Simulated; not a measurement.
Three rocksalt compounds, relaxed with r2SCAN in a PAW code. No spin polarisation and no zero-point or thermal motion.

```csv
compound,a (Å)
LuAs,5.679
LuP,5.520
NaCl,5.605
```

Question: What is the misfit strain of a coherent LuAs film on NaCl?

Answer: ε∥ = (a_sub − a_film)/a_film = (5.605 − 5.679)/5.679 = -1.30 %: the film is in compression in the plane. The functional's errors in lattice constants, up to about 1 %, are as large as this misfit, so measured constants can give another size or sign.

Question: By Vegard's law, which share x of LuP in (LuAs)₁₋ₓ(LuP)ₓ matches the substrate?

Answer: (1 − x) × 5.679 + x × 5.520 = 5.605 gives x = (5.605 − 5.679)/(5.520 − 5.679) = 0.465.

Run times: 13 timed runs behind this took 0.66 to 6.2 s of wall time each (median 2.3 s), on 2 to 4 threads of Arm Neoverse V1 or Arm Neoverse V2. Shared hosts; development build.
